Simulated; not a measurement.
All numbers below come from DFT PBE, scalar-relativistic, plane waves, PAW. Settings: cutoff 420 eV, Γ-centred meshes spaced at most about 0.3 Å⁻¹, and about 0.25 Å⁻¹ or finer for metals (2π included), Gaussian smearing. No spin polarisation in the final relaxations.

Temperature and zero-point effects are left out.

Two relaxed structures of In2SbAs:

A.

```yaml
crystal:
  lattice:
    - [4.52411, 0.00000, 0.00000]
    - [-2.26205, 3.91799, 0.00000]
    - [0.00000, 0.00000, 7.44951]
  atoms:
    - { symbol: In, position: [0.66667, 0.33333, 0.51522] }
    - { symbol: In, position: [0.33333, 0.66667, 0.98670] }
    - { symbol: Sb, position: [0.33333, 0.66667, 0.37307] }
    - { symbol: As, position: [0.66667, 0.33333, 0.87601] }
```

B.

```yaml
crystal:
  lattice:
    - [4.53261, 0.00000, 0.00000]
    - [0.00000, 4.53261, 0.00000]
    - [0.00000, 0.00000, 6.41732]
  atoms:
    - { symbol: In, position: [0.50000, 0.00000, 0.73354] }
    - { symbol: In, position: [0.00000, 0.50000, 0.26646] }
    - { symbol: Sb, position: [0.00000, 0.00000, 0.00000] }
    - { symbol: As, position: [0.50000, 0.50000, 0.50000] }
```

Question: Which is lower in energy, and by how much?

Answer: B is lower, by 13 meV/atom. A has Sb and As ordered on wurtzite sites, space group P3m1 (No. 156), 33.0 Å³/atom and no gap on its mesh; B has Sb and As ordered on zinc blende sites, space group P-4m2 (No. 115), 33.0 Å³/atom and no gap. Counting As or Sb atoms around In (for each partner element, those within 1.25 times its shortest distance or 1.15 times the sum of covalent radii, where it is the nearest in units of that sum or under 1.3), A and B both have In 4. Both come from invented guesses.

Spin–orbit coupling, which can matter for Sb, is left out. The zero gap of P3m1, P-4m2 may come from the functional, which often closes small gaps. Cells relaxed within their symmetry can be saddle points.

Of two of the runs behind this (PBE cell relaxation; inputs of 4 atoms), the shorter took 1.7 min of wall time and the longer 2.1 min, on one thread of Intel Xeon 6975P-C (Granite Rapids). Launch command: `dft run input.yaml --threads 1 --pin off --max-ram 2560MiB --backend cpu --events-out ev --progress --plain --runs-dir out`. The hosts were shared with other jobs. The program was a development build.
